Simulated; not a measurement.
Input

```yaml
crystal:
  lattice:
    - [3.4709187908, 0.0, 0.0]
    - [-1.7354593954, 3.0059038473, 0.0]
    - [0.0, 0.0, 11.65184177]
  atoms:
    - { symbol: Pr, position: [0.0, 1.0, 1.0], spin: 2.359 }
    - { symbol: Pr, position: [0.0, 1.0, 0.5], spin: 2.359 }
    - { symbol: Pr, position: [0.3333333333, 0.6666666667, 0.75], spin: -2.381 }
    - { symbol: Pr, position: [0.6666666667, 0.3333333333, 0.25], spin: -2.381 }
hamiltonian:
  xc: revpbe
  pseudopotentials:
    kind: paw
    paw:
      Pr: "pseudopotentials/Pr.paw"
basis:
  ecutwfc: 420
  fft_grid_basis: typed
kpoints:
  mp_grid: { grid: [13, 13, 4], shift: [0, 0, 0] }
magnetization:
  spin_polarized: true
scf:
  occupations: { method: fermi_dirac, width: 0.05 }
output:
  stress: true
```

Output

```
band count auto-derived: 59 (N_el = 52.0; filled up to band 26; 37 by the electrons, moments and atoms)
Engine: dft, x86_64-unknown-linux-gnu
Pseudopotentials: kind: paw
Pseudopotential: Pr, paw, valence charge 13, recommended cutoff 420 eV (normal) 
Functional definition: revPBE
  parameter kappa = 1.245
  parameter beta = 0.06672455060314922
  exchange = pbe_x(kappa = kappa, mu = beta*pi^2/3)
  correlation = pbe_c(beta = beta)
Crystal: 4 atoms, lattice volume = 121.567 Å³
Basis set: ecut = 420 eV, 2349 PW (Γ)
Bands: 59, of which v1, the nominal top of the filled ones, is band 26 counted from 1 (25 counted from 0)
Symmetry: 24 space group operations
Space group: P63/mmc (ITA 194), of the structure as read, at distance tolerance 5.0e-5 Å
Magnetic group: BNS 194.263 (UNI 1493), of the structure as read, at distance tolerance 5.0e-5 Å
k-points: 63 of 676
Non-local potential: Pr, projectors of the file, l = 0: 3, l = 1: 2, l = 2: 2, l = 3: 3
PAW form: soft (Blöchl's): semilocal exchange-correlation on the pseudo side does not see the compensation charge
PAW frozen core: Pr, regenerated for the run's functional, and the local potential with it (the file was generated under x = pbe(κ = 0.804, μ = 0.2195149727645171), c = pbe(β = 0.06672455060314922))
PAW one-centre angular grid: Pr, 590 points (default); XC on 64 Gauss nodes
Initial density: superposition of atomic densities (chi_scale 0.1, normalization cell)
Starting moments: Σ|m| = 9.48 μB on 4 of 4 sites
Initial wavefunctions: pseudopotential atomic-orbital guess
Functional: x = revpbe(κ = 1.245, μ = 0.2195149727645171), c = pbe(β = 0.06672455060314922)
iter 1 solved again at ethr=2.01e-3 eV; its pass at ethr=3.10e-3 eV (dr2=1.05e0 eV) is discarded
SCF iter   1: F=—  HF=-27764.465181 eV  |F-HF|=—  |Δ(HF+E_count)|=         —  Δρ=3.32e-2 (↑3.32e-2 ↓3.31e-2)  dr2=1.06e0  dr2_m=9.89e-1  M=-0.110 μB ∫|m|=8.319 μB  β_m=0.30  ethr=2.01e-3  ⟨swp⟩=1.7  Hψ=32815  notcnv=0
Mixer restart at iter 1: flushing history
spin=Collinear: Kerker preconditioning applied to the charge; magnetization (m = ρ↑ − ρ↓) channel mixes plain (no charge-response kernel on spin).
SCF iter   2: F=—  HF=-27764.847161 eV  |F-HF|=—  |Δ(HF+E_count)|=   3.82e-1  Δρ=2.34e-2 (↑2.34e-2 ↓2.33e-2)  dr2=3.32e-1  dr2_m=5.36e-1  M=-0.115 μB ∫|m|=8.546 μB  β_m=0.52  ethr=2.01e-3  ⟨swp⟩=2.1  Hψ=14913  notcnv=0
...
Free energy (F): -27766.042497 eV
Harris-Foulkes:  -27766.042497 eV  (|F-HF|=5.46e-11)
Internal energy: -27765.861198 eV  (E = F + TS)
E sigma→0 (E₀):  -27765.951848 eV
Entropy (-TS):   -0.181299 eV (-45.325 meV/atom)
Fermi energy:    13.893537 eV
--- Per-component energies (eV) ---
  E_band       = 6.515931
  E_kinetic    = 1374.381223
  E_local      = -2152.792076  (includes V_loc(G=0)·N_el)
  E_nonlocal   = 261.597867
  E_hartree    = 757.005992
  E_xc         = -893.813004
  E_vxc        = -979.729556  (∫ρ·V_xc dr)
  E_paw        = -22607.936640  (= ΣΔE_a)
  E_vpaw       = -10.953430  (= ΣTr[D̂ρ^β])
  E_aug_tail   = -0.000000  (compensation charges beyond the density's cutoff)
  E_ewald      = -4504.055057
  E_core_change = -0.249502  (= ΣΔE_core)
  E_smearing   = -0.181299  (= −TS)
  E_closure    = 0.000000  (closes the sum)
  Σ components = -27766.042497   (vs F -27766.042497, Δ=0.00e0)
--- Stress (GPa, compression-positive) ---
        2.829068       0.023986       0.000000
        0.023986       2.801371       0.000000
        0.000000       0.000000       2.397588
  P = ⅓ Tr σ = 2.6760 GPa (26.760 kbar)
--- Band table (eV; the first three rows and the last of 294) ---
  k-point 0 ↑: bands = ["-22.0607", "-22.0478", "-21.0343", "-21.0168", "-4.6716", "-4.1573", "-3.4000", "-3.3217", "-3.3109", "-3.3042", "-3.2938", "-2.7583", "-2.4607", "-2.4488", "-2.4374", "-2.4256", "10.5001", "11.7210", "12.1295", "12.2639", "13.3740", "13.4162", "13.5163", "13.6014", "13.7713", "13.7779", "14.2825", "14.2890", "14.5288", "14.5330", "14.5522", "14.5913", "14.5999", "14.7701", "14.7723", "15.0253", "15.1023", "15.2129", "15.2598", "15.2778", "15.3685", "15.4822", "15.5215", "15.5218", "15.5492", "15.5540", "15.5919", "15.6474", "15.7554", "15.7585", "15.7922", "15.8408", "15.9052", "15.9130", "16.0997", "16.4382", "16.4639", "16.5362", "16.6017"]
  k-point 1 ↑: bands = ["-22.0589", "-22.0497", "-21.0318", "-21.0194", "-4.6189", "-4.2737", "-3.3201", "-3.3125", "-3.3033", "-3.2954", "-3.2647", "-2.8301", "-2.4588", "-2.4502", "-2.4360", "-2.4275", "10.6356", "11.4655", "12.1556", "12.2679", "13.3848", "13.4126", "13.5288", "13.5906", "13.7722", "13.7769", "14.2828", "14.2849", "14.5296", "14.5322", "14.5578", "14.5856", "14.7529", "14.7704", "14.7730", "15.0161", "15.1177", "15.2217", "15.2756", "15.2833", "15.3456", "15.3827", "15.4157", "15.4562", "15.5882", "15.6305", "15.6993", "15.7201", "15.7531", "15.8142", "15.8172", "15.8903", "15.9225", "15.9540", "16.1829", "16.3747", "16.4062", "16.4459", "16.5145"]
  k-point 2 ↑: bands = ["-22.0543", "-22.0543", "-21.0255", "-21.0255", "-4.4717", "-4.4717", "-3.3163", "-3.3163", "-3.2992", "-3.2992", "-3.0226", "-3.0226", "-2.4542", "-2.4542", "-2.4319", "-2.4319", "11.0023", "11.0023", "12.2184", "12.2184", "13.4018", "13.4018", "13.5613", "13.5613", "13.7745", "13.7745", "14.2832", "14.2832", "14.5307", "14.5307", "14.5718", "14.5718", "14.7710", "14.7710", "14.9557", "14.9557", "15.1925", "15.1925", "15.2696", "15.2696", "15.3236", "15.3236", "15.3682", "15.3682", "15.6729", "15.6729", "15.7159", "15.7159", "15.8436", "15.8436", "15.9074", "15.9074", "15.9917", "15.9917", "16.3143", "16.3143", "16.3807", "16.3807", "16.5507"]
  k-point 146 ↓: bands = ["-21.8509", "-21.8509", "-20.8311", "-20.8311", "-4.8364", "-4.8364", "-4.2787", "-4.2787", "-3.7360", "-3.7360", "-3.6335", "-3.6335", "-2.9879", "-2.9879", "-2.8791", "-2.8791", "12.1631", "12.1631", "12.4350", "12.4350", "12.8945", "12.8945", "13.5068", "13.5068", "13.8170", "13.8170", "13.9270", "13.9270", "14.2294", "14.2294", "14.3976", "14.3976", "14.5108", "14.5108", "14.6091", "14.6091", "14.8677", "14.8677", "15.1730", "15.1730", "15.2136", "15.2136", "15.3245", "15.3245", "15.3492", "15.3492", "15.8090", "15.8090", "16.0217", "16.0217", "16.0416", "16.0416", "16.1864", "16.1864", "17.0009", "17.0009", "17.5013", "17.5013", "19.6486"]
Error: SIGTERM received: cancelled ahead of the end of the searches for a lower state and the checks behind the self-consistent cycle: the result that stood is reported, with what was made of it, and may lie above the state on which the run would have ended. A resume of goes on from the state saved last, or from a result that was left at `state.next`, and makes the searches and checks that nothing else bars: give the resume the same folder of runs
Name the folder of runs with --runs-dir
```

The calculation hadn't finished when its time ran out.

The f occupation was not exhaustively searched.

Run time: the revPBE equation of state behind this (4 atoms in its input) was stopped at its time limit after 13 min of wall time on 4 threads (processor not recorded). The program was a development build.
